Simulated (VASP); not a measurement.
## MoSeS: work function with PBE0

The system is MoSeS, a sheet with vacuum.

```
S Mo Se
1.0
     3.17597    0.00000    0.00000
    -1.58799    2.75047    0.00000
     0.00000    0.00000   19.20000
S Mo Se
1 1 1
Direct
  0.66667 0.33333 0.41598
  0.33333 0.66667 0.49572
  0.66667 0.33333 0.58465
```

The cell was built by a generator and needn't be a form met in nature.

```json
{
 "Program": "VASP 6.6.1",
 "Task": "work function",
 "Functional": "PBE0",
 "Potentials or basis": "VASP PAW PBE potentials, release 64 (S, Mo_sv, Se)",
 "Cutoff": "520 eV",
 "k mesh": "6 × 6 × 1",
 "Occupations": "gaussian, width 0.03 eV",
 "Spin": "no spin polarisation",
 "Grid for exact exchange (PRECFOCK)": "Fast",
 "Exchange at q = 0": "default",
 "Dipole correction": "yes",
 "Further INCAR settings": "ALGO = Normal; EDIFF = 1e-06"
}
```

```json
{
 "Largest force": "0.185 eV/Å",
 "Band gap on the k mesh": "2.99 eV, indirect (least direct gap 3.00 eV)",
 "Ionisation potential of the upper face": "5.97 eV"
}
```

Forces on the atoms (eV/Å):
```
S    0.000  0.000  0.084
Mo   0.000  0.000  0.101
Se   0.000  0.000 -0.185
```

Levels at points of the mesh, in eV from the valence-band top:
| k point | band 11 | band 12 | band 13 | band 14 | band 15 | band 16 |
| --- | --- | --- | --- | --- | --- | --- |
| (0.00, 0.00, 0.00) | -1.26 | -1.26 | -0.25 | 4.45 | 4.45 | 4.82 |
| (0.50, 0.00, 0.00) | -2.40 | -0.86 | -0.78 | 3.67 | 4.11 | 5.38 |

Wall time 86 s on 4 MPI ranks on Intel(R) Xeon(R) 6975P-C (Granite Rapids), with other jobs on the host, peak memory 0.28 GiB a rank.

Caveat: the PAW data sets were made with another functional, which shifts forces and pressure a little.
